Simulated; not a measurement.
Computed with an electronic-structure code, DFT PBE, scalar-relativistic, plane waves, PAW. Settings: cutoff 420 eV, Γ-centred meshes spaced at most about 0.3 Å⁻¹, and about 0.25 Å⁻¹ or finer for metals (2π included), Gaussian smearing. No spin polarisation.

All energies are static (0 K, no zero-point motion).

Compare these two cells of Cs2Rb, each relaxed at this level.

A.

```cif
data_structure
_symmetry_space_group_name_H-M 'P-3m1'
_symmetry_Int_Tables_number 164
_cell_length_a 5.3359
_cell_length_b 5.3359
_cell_length_c 25.9423
_cell_angle_alpha 90.000
_cell_angle_beta 90.000
_cell_angle_gamma 120.000
_cell_volume 639.66
loop_
_atom_site_label
_atom_site_type_symbol
_atom_site_symmetry_multiplicity
_atom_site_Wyckoff_symbol
_atom_site_fract_x
_atom_site_fract_y
_atom_site_fract_z
_atom_site_occupancy
Cs1 Cs 2 d 0.33333 0.66667 0.73918 1
Cs2 Cs 2 d 0.33333 0.66667 0.08688 1
Rb1 Rb 2 d 0.33333 0.66667 0.42399 1
```

B.

```cif
data_structure
_symmetry_space_group_name_H-M 'Fd-3m:1'
_symmetry_Int_Tables_number 227
_cell_length_a 13.9249
_cell_length_b 13.9249
_cell_length_c 13.9249
_cell_angle_alpha 90.000
_cell_angle_beta 90.000
_cell_angle_gamma 90.000
_cell_volume 2700.07
loop_
_atom_site_label
_atom_site_type_symbol
_atom_site_symmetry_multiplicity
_atom_site_Wyckoff_symbol
_atom_site_fract_x
_atom_site_fract_y
_atom_site_fract_z
_atom_site_occupancy
Cs1 Cs 16 c 0.12500 0.12500 0.12500 1
Rb1 Rb 8 b 0.00000 0.00000 0.50000 1
```

**Question.** Which is lower in energy, and by how much?

**Answer.** A is lower, by 44 meV/atom. A has space group P-3m1 (No. 164), 106.6 Å³/atom and no gap on its mesh; B has the cubic Laves (C15) type, space group Fd-3m (No. 227), 112.5 Å³/atom and no gap. Counting all near atoms (those within 1.25 times the shortest distance at each site; a plus sign parts nearer from farther groups), A has Cs 12, Rb 12 and B has Cs 6+6, Rb 16. The denser one is the lower, and pressure would at first widen the difference. In A, around Cs on its first site lie 3 Rb at 5.24 Å and 9 Cs at 5.34–5.46 Å; around Cs on its second site lie 12 Cs at 5.34–5.46 Å; Rb is surrounded by 3 Rb at 5.00 Å, 3 Cs at 5.24 Å and 6 Rb at 5.34 Å. In B, around Cs lie 6 Cs at 4.92 Å and 6 Rb at 5.77 Å; around Rb lie 12 Cs at 5.77 Å and 4 Rb at 6.03 Å. Both come from invented guesses. Shaken at random and relaxed again, A came back. Checks on A: no imaginary mode on a 2×2×1 q mesh.

Cells without such a test can be saddle points.
